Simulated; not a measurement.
# Structure optimisation: cobalt, fcc

Method: DFT, BLYP, plane waves (420 eV) with PAW, scalar-relativistic. The PAW files were generated under PBE, with cores re-solved for the functional.

k-point mesh 15×15×15, Fermi-Dirac smearing 0.05 eV, starting moments 1.70 μB. Cell and atoms relax.

Starting structure:

```
CELL_PARAMETERS angstrom
0.00000 1.76910 1.76910
1.76910 0.00000 1.76910
1.76910 1.76910 0.00000
ATOMIC_POSITIONS crystal
Co 0.00000 0.00000 0.00000
```

Q: What cell does the relaxation end in?

A: Fm-3m (spin ignored) with a = 3.574 Å; 11.41 Å³ per atom against 11.07 at the start (3.0 %).

Q: How much energy does the relaxation gain?

A: 6.2 meV per atom.

Q: Which magnetic state does it end in?

A: ferromagnetic, net 1.66 μB per atom; moments 1.72 μB.

Cost: the BLYP relaxation behind this needed 12 s of wall time on 2 threads of Arm Neoverse V1. The host was shared with other jobs. The program was a development build.
